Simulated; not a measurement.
GdSe in the rocksalt structure

**The experiment.** The Crystallography Open Database holds a cell as deposited of cubic GdSe (space group Fm-3m), temperature not stated (1963): a = 5.771 Å, 24.02 Å³/atom.

Computed with an electronic-structure code (plane waves, PAW, 420 eV cutoff): PBE+U (U_eff = 6 eV on Gd 4f), scalar-relativistic, collinear spin, Γ-centred 8×8×4 mesh, 0.05 eV Gaussian smearing; PAW files: the program's generated set soft_2.

```
CELL_PARAMETERS angstrom
0.00000 2.92256 2.92256
2.92256 0.00000 2.92256
5.84512 5.84512 0.00000
ATOMIC_POSITIONS crystal
Gd 0.50000 0.50000 0.25000
Se 0.00000 0.00000 0.00000
Gd 0.50000 0.50000 0.75000
Se 0.00000 0.00000 0.50000
```

The start was a prototype's sites filled with these elements; the Crystallography Open Database holds the compound in this structure.

Magnetic state: antiferromagnetic, site spin moments Gd 7.13, -7.13 μB.

The cell above was scaled in volume, and shape and atoms were relaxed at each volume within its symmetry. Energies are counted from the cell above.

```csv
V (Å³/atom),ΔE (meV/atom),P from the stress (GPa)
23.590,19.77,4.85
23.964,10.16,3.38
24.463,2.46,1.60
24.963,0.00,0.00
25.462,2.26,-1.43
25.961,8.75,-2.71
26.710,25.46,-4.39
27.459,49.33,-5.76
```

Question: Do the energies and the pressures agree? Compare −ΔE/ΔV between neighbouring points (1 meV/Å³ = 0.1602 GPa) with the mean of their pressures.

Answer: 
| interval (Å³/atom) | −ΔE/ΔV (GPa) | mean P (GPa) |
| --- | --- | --- |
| 23.59 to 23.96 | 4.1 | 4.1 |
| 23.96 to 24.46 | 2.5 | 2.5 |
| 24.46 to 24.96 | 0.8 | 0.8 |
| 24.96 to 25.46 | -0.7 | -0.7 |
| 25.46 to 25.96 | -2.1 | -2.1 |
| 25.96 to 26.71 | -3.6 | -3.6 |
| 26.71 to 27.46 | -5.1 | -5.1 |
They differ by 0.03 GPa at most.

Question: What do the two routes give for V0, B0 and B0′?

Answer: A third-order Birch–Murnaghan fit of the energies: V0 = 24.96 Å³/atom, B0 = 76 GPa, B0′ = 4.6. A polynomial of P in ln V, with B = −dP/d ln V at P = 0: V0 = 24.96 Å³/atom, B0 = 76 GPa, B0′ = 4.5.

B0·V0 = 75.6 GPa × 24.96 Å³ = 11.77 eV/atom sets the scale: near the minimum ΔE ≈ ½ B0 V0 x², with x = V/V0 − 1, and a pressure of 0.8 GPa squeezes the volume by about 1 %. At the ends of the curve: x = −5.5 % predicts 17.8 meV/atom and the run gives 19.8; x = +10.0 % predicts 58.9 meV/atom and the run gives 49.3. Compression costs more and expansion less than the parabola says, since the crystal stiffens as it shrinks; B0′ measures that.

**Comparison.** The computed cell (5.845 Å, 24.96 Å³/atom) differs from the database's by +3.9 % in volume, about +1.3 % in length. PBE tends to overestimate volumes, and a Hubbard U, which takes the open shell out of the bonding, usually adds to that.

For elements this heavy, spin–orbit coupling would shift levels and gaps; it isn't included here. The run wasn't fully tested for a lower electronic state. Site moments are of spin, integrated over atomic spheres.

The agreement between energies and stresses shows that the equation of state is numerically sound, but it doesn't test the functional: near the deposited volume, at 23.964 Å³/atom, the model crystal is still under 3.38 GPa. The spin moment of 7.13 μB fits trivalent Gd with a half-filled 4f shell, the small excess probably being 5d polarization induced by exchange with the 4f spins. Selenium takes two of the three valence electrons and the third enters a band largely of Gd 5d character, which accounts for the metallic state. The localized 4f shell contributes little to cohesion, so the stiffness comes mainly from the balance of ionic and Gd 5d–Se 4p bonding against short-range repulsion. That repulsion rises steeply on compression, hence the asymmetric curve.

The spin pattern consists of ferromagnetic (111) sheets alternating in sign, the order known for GdSe. With no other arrangement computed, the results don't show that this order is preferred, nor how strong the exchange is.

Timing: 8 of the runs behind this (inputs of 4 atoms) took 38 s to 1.9 min of wall time each (median 40 s), on 2 threads of Arm Neoverse N1. Launch command: `dft run input.yaml --threads 2 --pin off --max-ram 3072MiB --backend cpu --events-out ev --progress --plain --runs-dir out`. The hosts were shared, so the times are rough. The program was a development build.
